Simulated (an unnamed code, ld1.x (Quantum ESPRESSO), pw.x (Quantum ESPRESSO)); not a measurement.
## vanadium (V): does the PAW potential hold in the solid?

V, PAW, made with ld1.x (Quantum ESPRESSO) 7.5 (PBEsol, scalar-relativistic). Core [Ar], reference 3d3.5 4s1.5 4p0. Waves: 4s (bound): rcut 2.05, rcutus 2.55 bohr; 4s channel at 0.1 Ry: rcut 2.05, rcutus 2.55 bohr; 4p (bound, empty): rcut 3.25, rcutus 4.10 bohr; 4p channel at 2.8 Ry: rcut 3.25, rcutus 4.10 bohr; 3d (bound): rcut 1.20, rcutus 1.60 bohr; 3d channel at 4.75 Ry: rcut 1.20, rcutus 1.60 bohr. Local part: all-electron potential smoothed inside 3.40 bohr (lloc = -2). Core correction: Bessel-smoothed model core inside 1.15 bohr. Augmentation charge: PSQ, inside the norm-conserving radii.

Crystal test: bcc V in pw.x 7.5, no spin, 16³ k-points, Fermi–Dirac smearing 0.01 Ry, cutoffs 75/600 Ry. The reference is all-electron LAPW (unnamed code) with the same functional, mesh and smearing; V0 and B0 come from Birch–Murnaghan fits to the pressures at five volumes. Errors are pseudo minus all-electron; Δ is the rms difference of the E(V) curves that follow from these fits, minima aligned, over ±6 % about the mean V0. Mesh and smearing are coarse, so the numbers serve the comparison and aren't converged zero-temperature values; the lattice is a test structure that the element need not adopt.

| V (Å³/atom) | P all-electron (GPa) | P pseudo (GPa) |
| --- | --- | --- |
| 12.276 | 12.20 | 37.37 |
| 12.599 | 6.29 | 30.01 |
| 12.922 | 1.03 | 23.32 |
| 13.245 | -3.64 | 17.26 |
| 13.568 | -7.79 | 11.76 |

All-electron: a0 = 2.962 Å (V0 = 12.99 Å³/atom), B0 = 194.1 GPa.

Pseudopotential: mean pressure error (GPa): +22.32. The pressure does not cross zero within the volumes sampled, so no fit is given. The largest radius (4.10 bohr) exceeds half the bond length (2.42 bohr), so the spheres overlap, which is one possible source of error among others. This is a poor potential for the solid. Atomic configuration tests: 1 of 7 tests not solved or not reliable.

At the middle volume, how do free energy and pressure move when the wave cutoff is lowered (ecutrho held at 600 Ry)?

```json
{"cutoff (Ry)": "34", "shift of F (meV/atom)": "+273.2", "shift of P (GPa)": "-23.36"}
{"cutoff (Ry)": "45", "shift of F (meV/atom)": "+24.0", "shift of P (GPa)": "-0.05"}
{"cutoff (Ry)": "60", "shift of F (meV/atom)": "+11.0", "shift of P (GPa)": "-0.67"}
```

Input at the middle volume:

```
&control
  calculation='scf', prefix='x', pseudo_dir='./', outdir='./tmp', tstress=.true., disk_io='none'
/
&system
  ibrav=0, nat=1, ntyp=1, ecutwfc=75, ecutrho=600, nbnd=9,
  occupations='smearing', smearing='fd', degauss=0.01
/
&electrons
  conv_thr=1e-09, mixing_beta=0.4, electron_maxstep=70
/
ATOMIC_SPECIES
V 1.0 V.UPF
CELL_PARAMETERS angstrom
  -1.47827959 1.47827959 1.47827959
  1.47827959 -1.47827959 1.47827959
  1.47827959 1.47827959 -1.47827959
ATOMIC_POSITIONS crystal
V 0.0000 0.0000 0.0000
K_POINTS automatic
16 16 16 0 0 0
```

```bash
pw.x < V.scf.in > V.scf.out
```

Lines of the output:

```
Message from routine setup:
     using ibrav=0 with symmetry is DISCOURAGED, use correct ibrav instead
     lattice parameter (alat)  =       4.8386  a.u.
     unit-cell volume          =      87.2020 (a.u.)^3
     number of electrons       =         5.00
     number of Kohn-Sham states=            9
     kinetic-energy cutoff     =      75.0000  Ry
     charge density cutoff     =     600.0000  Ry
     scf convergence threshold =      1.0E-09
     Exchange-correlation= SLA  PW   PSX  PSC
     number of k points=   145  Fermi-Dirac smearing, width (Ry)=  0.0100
     iteration #  1     ecut=    75.00 Ry     beta= 0.40
     total energy              =     -95.53778297 Ry
     estimated scf accuracy    <       0.13904237 Ry
     iteration #  2     ecut=    75.00 Ry     beta= 0.40
     total energy              =     -95.55459346 Ry
     estimated scf accuracy    <       0.00250164 Ry
     iteration #  3     ecut=    75.00 Ry     beta= 0.40
     total energy              =     -95.55476825 Ry
     estimated scf accuracy    <       0.00034588 Ry
     iteration #  4     ecut=    75.00 Ry     beta= 0.40
     total energy              =     -95.55482957 Ry
     estimated scf accuracy    <       0.00003842 Ry
     iteration #  5     ecut=    75.00 Ry     beta= 0.40
     total energy              =     -95.55483301 Ry
     estimated scf accuracy    <       0.00000415 Ry
     iteration #  6     ecut=    75.00 Ry     beta= 0.40
     total energy              =     -95.55483331 Ry
     estimated scf accuracy    <       0.00000049 Ry
     iteration #  7     ecut=    75.00 Ry     beta= 0.40
     total energy              =     -95.55483332 Ry
     estimated scf accuracy    <          7.3E-09 Ry
     iteration #  8     ecut=    75.00 Ry     beta= 0.40
     total energy              =     -95.55483332 Ry
     estimated scf accuracy    <          1.4E-09 Ry
     iteration #  9     ecut=    75.00 Ry     beta= 0.40
     the Fermi energy is    11.4173 ev
!    total energy              =     -95.55483332 Ry
     estimated scf accuracy    <          1.1E-12 Ry
     smearing contrib. (-TS)   =      -0.00702897 Ry
     The total energy is F=E-TS. E is the sum of the following terms:
     one-electron contribution =       8.59678264 Ry
     hartree contribution      =       0.98220008 Ry
     xc contribution           =     -23.58793399 Ry
     ewald contribution        =     -16.28412700 Ry
     one-center paw contrib.   =     -65.25472609 Ry
     convergence has been achieved in   9 iterations
          total   stress  (Ry/bohr**3)                   (kbar)     P=      233.24
     Message from routine punch:
     Nothing written, as per user request (disk_io='none')
```

The run at the middle volume (145 k-points, 9 iterations) took about 18 s on one core of a shared host (Neoverse-V2, 96 threads, 371 GiB, load 20).
